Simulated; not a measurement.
## Two states of ZrCu$_{5}$

```
Cu Zr
1.0
     4.91355    0.00000    0.00000
    -2.47082   -4.25527    0.00000
     0.00000    0.00000   20.20051
Cu Zr
5 1
Direct
  0.26796 0.74083 0.44337
  0.75241 0.20276 0.50112
  0.23003 0.23493 0.50673
  0.64941 0.41045 0.42078
  0.77844 0.67124 0.51078
  0.28636 0.80379 0.57922
```

Level: r2SCAN, with U_eff = 2.83 eV on Cu d (all-electron-ortho-atomic projectors), dipole correction along c with an applied field of 0.023 V/Å; 500 eV; 4×4×1 Γ-centred mesh; fermi-dirac occupations (width 0.025 eV); the program, fixed geometry.

State A: Zr6 down (collinear spin). State B: no moments (no spin polarisation).

Which state is lower, and how do they differ?

State A is lower by 15.3 meV an atom at zero smearing; in free energy at this smearing B lies +14.0 meV an atom from A.

| state | free energy (meV/atom) | largest moment in a small sphere (μB) | net moment (μB/cell) | gap on mesh (eV) | pressure (GPa) | largest force (eV/Å) |
| --- | --- | --- | --- | --- | --- | --- |
| A | 0.0 | 0.56 | 1.25 | metal | -0.6 | 3.27 |
| B | 14.0 | 0.00 | 0.00 | metal | -0.7 | 3.23 |

Origin: a slab in vacuum, so it need not be a known compound. Caveats: the exchange-correlation potential is rough where the density is thin; the k mesh is coarse if the cell is a metal; atoms or cell far from equilibrium; stress is the mean over slab and vacuum.

Of two timed runs behind this (inputs of 6 atoms), the shorter needed 4.3 min of wall time and the longer 8.2 min, on one thread (processor not recorded). The program was a development build.
